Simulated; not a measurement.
**Hf3ZrTe8: computed properties**

Method: DFT PBE, scalar-relativistic, plane waves, PAW.

Cutoff 420 eV; k points 12×12×2 on the computed 12-atom cell (Γ-centred); Gaussian smearing, width 0.10 eV; no spin polarisation.

The structure is relaxed at this level of theory with its symmetry kept, and needn't be the ground state of this composition.

```
Zr Hf Te
1.0
     3.97535    0.00000    0.00000
    -1.98767    3.44275    0.00000
     0.00000    0.00000   28.62396
Zr Hf Te
1 3 8
Direct
  0.00000 0.00000 0.50000
  0.00000 0.00000 0.74885
  0.00000 0.00000 0.00000
  0.00000 0.00000 0.25115
  0.33333 0.66667 0.81084
  0.33333 0.66667 0.06196
  0.33333 0.66667 0.31308
  0.33333 0.66667 0.56290
  0.66667 0.33333 0.93804
  0.66667 0.33333 0.18916
  0.66667 0.33333 0.43710
  0.66667 0.33333 0.68692
```

```json
{"Space group": "P-3m1 (No. 164)", "Volume per atom": "32.65 Å³", "Formation energy from the elements' standard states (uncorrected)": "-0.843 eV/atom", "Kohn–Sham band gap": "none (metal)", "Density of states at the Fermi level": "2.4 states/eV per cell", "Orbital (Löwdin) character within 0.5 eV of the Fermi level": "Hf 5d 39 %, Te 5p 39 %, Zr 4d 17 %"}
```

Spin-orbit coupling is left out, which matters for the bands of heavy elements. The cell holds layers, chains or molecules and no dispersion correction was added, so their binding is poorly described.

The cell was found from a structure generator's guess, not taken from experiment. Löwdin shares on free-atom orbitals overweight diffuse shells.

Wall times with 12 atoms in the input, where recorded: PBE single point, 8.4 min; PBE cell relaxation, 11 min. They ran on one thread of Intel Xeon at 2.7 GHz. Launch command: `dft run input.yaml --threads 1 --pin off --max-ram 2560MiB --backend cpu --events-out ev --progress --plain --runs-dir out`. This isn't a like-for-like benchmark. The hosts were shared, and the program was a development build.
